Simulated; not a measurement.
Level of theory: DFT PBE, scalar-relativistic, plane waves, PAW. Settings: cutoff 420 eV, Γ-centred meshes spaced at most about 0.3 Å⁻¹, and about 0.25 Å⁻¹ or finer for metals (2π included), Gaussian smearing. No spin polarisation.

All energies are static (0 K, no zero-point motion).

Two forms of Si7B were relaxed alike.

1.

```
CELL_PARAMETERS angstrom
3.70147 0.00000 0.00000
0.00000 3.70147 0.00000
0.00000 0.00000 10.66894
ATOMIC_POSITIONS crystal
Si 0.00000 0.00000 0.50000
Si 0.00000 0.50000 0.36564
Si 0.50000 0.00000 0.63436
Si 0.00000 0.50000 0.90652
Si 0.50000 0.00000 0.09348
Si 0.50000 0.50000 0.76588
Si 0.50000 0.50000 0.23412
B 0.00000 0.00000 0.00000
```

2.

```
CELL_PARAMETERS angstrom
3.73603 2.15700 6.03121
-3.73603 2.15700 6.03121
0.00000 -4.31400 6.03121
ATOMIC_POSITIONS crystal
Si 0.04713 0.60216 0.04713
Si 0.04713 0.04713 0.60216
Si 0.60216 0.04713 0.04713
Si 0.94591 0.43099 0.43099
Si 0.43099 0.94591 0.43099
Si 0.43099 0.43099 0.94591
Si 0.56437 0.56437 0.56437
Si 0.95287 0.95287 0.39784
Si 0.95287 0.39784 0.95287
Si 0.39784 0.95287 0.95287
Si 0.05409 0.56901 0.56901
Si 0.56901 0.05409 0.56901
Si 0.56901 0.56901 0.05409
Si 0.43563 0.43563 0.43563
B 0.94840 0.94840 0.94840
B 0.05160 0.05160 0.05160
```

Problem. Which would you expect to be lower, and how large is the difference?

Solution. Cell 1 is lower, by 32 meV/atom. Cell 1 has Si and B ordered on diamond sites, space group P-4m2 (No. 115), 18.3 Å³/atom and no gap on its mesh; cell 2 has Si and B ordered on diamond sites, space group R-3m (No. 166), 18.2 Å³/atom and no gap. Counting Si atoms around B (those within 1.25 times the shortest such distance or 1.15 times the sum of covalent radii), cell 1 has B 4 and cell 2 has B 3. Cell 1 holds Si–Si nets (shortest 2.32 Å); cell 2 holds Si–Si bonds in all directions (shortest 2.32 Å) and B–B pairs (shortest 1.87 Å). Even the lower one lies +0.13 eV/atom against the reference forms of the elements (uncorrected), so neither is stable at this level. Both come from invented guesses. The lowest form computed isn't among them: it has Si and B ordered on diamond sites, space group P-43m (No. 215), 18.2 Å³/atom and lies 19 meV/atom below the best shown.

Cells relaxed within their symmetry can be saddle points. Some structure types and database cells were kept out of the candidates from the start, so a known form may be missing.
